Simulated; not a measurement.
Input

```yaml
crystal:
  lattice:
    - [2.8544500454, 0.0, 0.0]
    - [0.0, 2.8544500454, 0.0]
    - [0.0, 0.0, 2.8544500454]
  atoms:
    - { symbol: Sc, position: [0.0, 0.0, 0.0] }
hamiltonian:
  xc: lda
  pseudopotentials:
    kind: paw_fr
    paw:
      Sc: "pseudopotentials/Sc.paw"
basis:
  ecutwfc: 420
  fft_grid_basis: typed
kpoints:
  mp_grid: { grid: [11, 11, 11], shift: [0, 0, 0] }
magnetization:
  noncollinear: true
  spin_orbit: true
scf:
  occupations: { method: fermi_dirac, width: 0.1 }
```

Output

```
Warning: the record states the generating functional pbe (its physics header spells it `PBE`), which answers neither for hamiltonian.xc's functional nor for the lda family's — results may be inconsistent (PPs are generated against a specific XC)
Engine: dft, aarch64-unknown-linux-gnu
Pseudopotentials: kind: paw_fr
Pseudopotential: Sc, paw_fr, valence charge 11, recommended cutoff 420 eV (normal) 
Functional definition: SPW92
  exchange = slater_x
  correlation = pw_c
non-collinear run that drives no moment, with spin-orbit: no starting moment large enough to seed its density (crystal.atoms[].spin), no starting occupations that ask for one, no magnetisation constraint and no magnetic field, so the semilocal B_xc is pinned to zero
Crystal: 1 atoms, lattice volume = 23.258 Å³
Basis set: ecut = 420 eV, 461 PW (Γ)
Bands: 20, of which v1, the nominal top of the filled ones, is band 11 counted from 1 (10 counted from 0)
Symmetry: 48 space group operations + 48 with time reversal
Magnetic group: BNS 221.93 (UNI 1595), of the structure as read, at distance tolerance 2.9e-5 Å
k-points: 56 of 1331
Projection manifold: j_resolved (fully-relativistic pseudo-atomic orbitals)
Non-local potential: Sc, projectors of the file, l = 0: 3, l = 1: 4, l = 2: 6, l = 3: 2
PAW form: soft (Blöchl's): semilocal exchange-correlation on the pseudo side does not see the compensation charge
PAW frozen core: Sc, regenerated for the run's functional, and the local potential with it (the file was generated under x = pbe(κ = 0.804, μ = 0.2195149727645171), c = pbe(β = 0.06672455060314922))
PAW one-centre angular grid: Sc, 590 points (default); XC on 64 Gauss nodes
Initial density: superposition of atomic densities (chi_scale 0.1, normalization cell)
Initial wavefunctions: pseudopotential atomic-orbital guess
Functional: x = slater, c = lda
SCF iter   1: F=—  HF=-2088.379636 eV  |F-HF|=—  |Δ(HF+E_count)|=         —  Δρ=1.14e-2  dr2=3.97e-2  dr2_m=0.00e0 (ungated)  ethr=3.10e-3  |M|=0.00e0 ∫|m|=0.00e0 μB  |m|>n=0.0e0 m-floor=0.0e0 τ_xc=0.0e0  β_m=0.30  ⟨swp⟩=7.7  Hψ=3155  notcnv=0  defer=6
SCF iter   2: F=—  HF=-2088.371638 eV  |F-HF|=—  |Δ(HF+E_count)|=   8.00e-3  Δρ=7.85e-3  dr2=2.01e-2  dr2_m=0.00e0 (ungated)  ethr=3.60e-4  |M|=0.00e0 ∫|m|=0.00e0 μB  |m|>n=0.0e0 m-floor=0.0e0 τ_xc=0.0e0  β_m=0.63  ⟨swp⟩=1.9  Hψ=890  notcnv=0  defer=30
SCF iter   3: F=—  HF=-2088.368193 eV  |F-HF|=—  |Δ(HF+E_count)|=   3.44e-3  Δρ=2.03e-3  dr2=7.29e-4  dr2_m=0.00e0 (ungated)  ethr=1.82e-4  |M|=0.00e0 ∫|m|=0.00e0 μB  |m|>n=0.0e0 m-floor=0.0e0 τ_xc=0.0e0  β_m=0.80  ⟨swp⟩=2.9  Hψ=1075  notcnv=0  defer=30
SCF iter   4: F=—  HF=-2088.368175 eV  |F-HF|=—  |Δ(HF+E_count)|=   1.83e-5  Δρ=9.30e-4  dr2=2.49e-4  dr2_m=0.00e0 (ungated)  ethr=6.63e-6  |M|=0.00e0 ∫|m|=0.00e0 μB  |m|>n=0.0e0 m-floor=0.0e0 τ_xc=0.0e0  β_m=0.70  ⟨swp⟩=2.0  Hψ=1068  notcnv=0  defer=30
SCF iter   5: F=—  HF=-2088.368092 eV  |F-HF|=—  |Δ(HF+E_count)|=   8.27e-5  Δρ=2.80e-4  dr2=2.25e-5  dr2_m=0.00e0 (ungated)  ethr=2.27e-6  |M|=0.00e0 ∫|m|=0.00e0 μB  |m|>n=0.0e0 m-floor=0.0e0 τ_xc=0.0e0  β_m=0.85  ⟨swp⟩=2.3  Hψ=728  notcnv=0  defer=30
SCF iter   6: F=—  HF=-2088.368083 eV  |F-HF|=—  |Δ(HF+E_count)|=   9.43e-6  Δρ=4.14e-5  dr2=4.90e-7  dr2_m=0.00e0 (ungated)  ethr=2.04e-7  |M|=0.00e0 ∫|m|=0.00e0 μB  |m|>n=0.0e0 m-floor=0.0e0 τ_xc=0.0e0  β_m=0.60  ⟨swp⟩=3.0  Hψ=897  notcnv=0  defer=32
SCF iter   7: F=-2088.368083 eV  HF=-2088.368083 eV  |F-HF|=3.00e-9  |Δ(HF+E_count)|=   1.87e-7  Δρ=3.57e-6  dr2=3.33e-9  dr2_m=0.00e0 (ungated)  ethr=9.09e-10  |M|=0.00e0 ∫|m|=0.00e0 μB  |m|>n=0.0e0 m-floor=0.0e0 τ_xc=0.0e0  ⟨swp⟩=2.0  Hψ=1119  notcnv=0
SCF 1 converged in 7 iterations: F = -2088.368083 eV  dr2 = 3.33e-9
SCF converged after 7 iterations
Magnetization: |M| = 0.0000 μB,  M = (+0.0000, +0.0000, +0.0000) μB
Absolute magnetization: 0.0000 μB (∫|m|)
  site 0: m = (+0.0000, +0.0000, +0.0000) μB, |m| = 0.0000 μB  (R = 1.18 Å)
Free energy (F): -2088.368083 eV
Harris-Foulkes:  -2088.368083 eV  (|F-HF|=3.00e-9)
Internal energy: -2088.288232 eV  (E = F + TS)
E sigma→0 (E₀):  -2088.328157 eV
Entropy (-TS):   -0.079850 eV (-79.850 meV/atom)
Fermi energy:    9.745650 eV
--- Per-component energies (eV) ---
  E_band       = -161.089158
  E_kinetic    = 262.350204
  E_local      = -854.897388  (includes V_loc(G=0)·N_el)
  E_nonlocal   = 89.359349
  E_hartree    = 294.678439
  E_xc         = -103.065017
  E_vxc        = -128.491145  (∫ρ·V_xc dr)
  E_paw        = -911.076022  (= ΣΔE_a)
  E_vpaw       = -118.769008  (= ΣTr[D̂ρ^β])
  E_aug_tail   = 0.000006  (compensation charges beyond the density's cutoff)
  E_ewald      = -865.943586
  E_core_change = 0.305783  (= ΣΔE_core)
  E_smearing   = -0.079850  (= −TS)
  E_closure    = 0.000000  (closes the sum)
  Σ components = -2088.368083   (vs F -2088.368083, Δ=0.00e0)
```

Cost: the run behind this took 1.4 s (wall time) on 2 threads (processor not recorded). The program was a development build.
